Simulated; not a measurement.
# Structure optimisation: sodium, hcp

Method: DFT, PBE, plane waves (420 eV) with PAW, scalar-relativistic.

k-point mesh 10×10×5, Fermi-Dirac smearing 0.1 eV, no spin polarisation. Cell and atoms relax.

Starting structure:

```yaml
crystal:
  lattice:
    - [3.7640418302, 0.0, 0.0]
    - [-1.8820209151, 3.2597558458, 0.0]
    - [0.0, 0.0, 6.1466803087]
  atoms:
    - { symbol: Na, position: [0.3333333333, 0.6666666667, 0.25] }
    - { symbol: Na, position: [0.6666666667, 0.3333333333, 0.75] }
hamiltonian:
  xc: pbe
  pseudopotentials:
    kind: paw
    paw:
      Na: "pseudopotentials/Na.paw"
basis:
  ecutwfc: 420
  fft_grid_basis: typed
kpoints:
  mp_grid: { grid: [10, 10, 5], shift: [0, 0, 0] }
magnetization:
  spin_polarized: false
scf:
  occupations: { method: fermi_dirac, width: 0.1 }
relax:
  max_steps: 60
  f_tol: 0.01
  cell: {}
```

**Question.** The pressure at the start is -0.1 GPa. By how much does the volume change?

**Answer.** From 37.71 to 37.13 Å³ per atom, -1.5 %. The final cell has a = 3.745 Å, c = 6.114 Å (c/a = 1.633).

**Question.** How much energy does the relaxation gain?

**Answer.** 0.2 meV per atom.

The PBE relaxation behind this (2 atoms in its input) took 8.2 s on one thread of Intel Xeon Platinum 8259CL (Skylake/Cascade Lake). Command: `dft run input.yaml --threads 1 --pin off --max-ram 3584MiB --backend cpu --events-out ev --progress --plain --runs-dir out`. The host was shared, so the time is rough. The program was a development build.
